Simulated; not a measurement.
A crystal relaxed with r2SCAN has space group Cm (No. 8) and a = 10.348 Å, b = 2.805 Å, c = 6.759 Å, β = 119.9°.

| atom | site | x | y | z |
| --- | --- | --- | --- | --- |
| Al | 2a | 0.6917 | 0.0000 | 0.1907 |
| Xx | 2a | 0.3148 | 0.0000 | 0.8264 |
| Al | 2a | 0.0094 | 0.0000 | 0.7011 |
| Xx | 2a | 0.9633 | 0.0000 | 0.2315 |
| O | 2a | 0.0519 | 0.5000 | 0.2761 |
| O | 2a | 0.9096 | 0.5000 | 0.7215 |
| O | 2a | 0.1677 | 0.0000 | 0.6778 |
| O | 2a | 0.8902 | 0.0000 | 0.3665 |
| O | 2a | 0.3612 | 0.5000 | 0.9830 |
| O | 2a | 0.6402 | 0.5000 | 0.0254 |

r2SCAN gives an indirect gap of 5.06 eV, from M₂ to Γ; the least direct gap is 5.07 eV at Γ. Least and direct gap differ so little that the kind isn't settled. HSE06 gives an indirect gap of 6.16 eV, from M₂ to Γ; the least direct gap is 6.17 eV at Γ. Least and direct gap differ so little that the kind isn't settled. With PBE the valence top lies at M₂ and the conduction bottom at Γ, 4.43 eV higher; the smallest vertical gap, at Γ, is 4.44 eV. Least and direct gap differ so little that the kind isn't settled. Meshes: r2SCAN 10×10×4, HSE06 6×6×4, PBE 10×10×4. r2SCAN's ε∞ is 3.1 along x and y, 3.0 along z.

Q: Which element is Xx?
A. Ga
B. Tl
C. In
D. B

A: D. Xx is B: a 10-atom cell of AlBO₃ built on β-Ga2O3 (relaxed group Cm). Al is surrounded by 4 O at 1.70–1.81 Å; B is surrounded by 4 O at 1.34–1.68 Å; Al is surrounded by 5 O at 1.72–1.96 Å; B is surrounded by 4 O at 1.45–1.62 Å; O is surrounded by 2 B at 1.62 Å and 1 Al at 1.81 Å; O is surrounded by 1 B at 1.47 Å and 2 Al at 1.79 Å; O is surrounded by 1 B at 1.34 Å and 1 Al at 1.72 Å; O is surrounded by 1 B at 1.45 Å and 2 Al at 1.79–1.96 Å (further sites aren't listed).

Simulation only: spin-unpolarised, and no claim that this is the phase found in nature.

Cost: 7 timed runs behind this (inputs of 10 atoms) needed 12 s to 4.3 min of wall time each (median 2.8 min), on 4 threads of Arm Neoverse V2. Of these: PBE band structure, 12 s; r2SCAN single point, 22 s; r2SCAN relaxation, 85 s; HSE06 single point, 2.9 min; PBE relaxation, 3.2 min. Launch command: `dft run input.yaml --threads 4 --pin off --max-ram 6451MiB --backend cpu --events-out ev --progress --plain --runs-dir out`. This isn't a like-for-like benchmark. The hosts were shared, and the program was a development build.
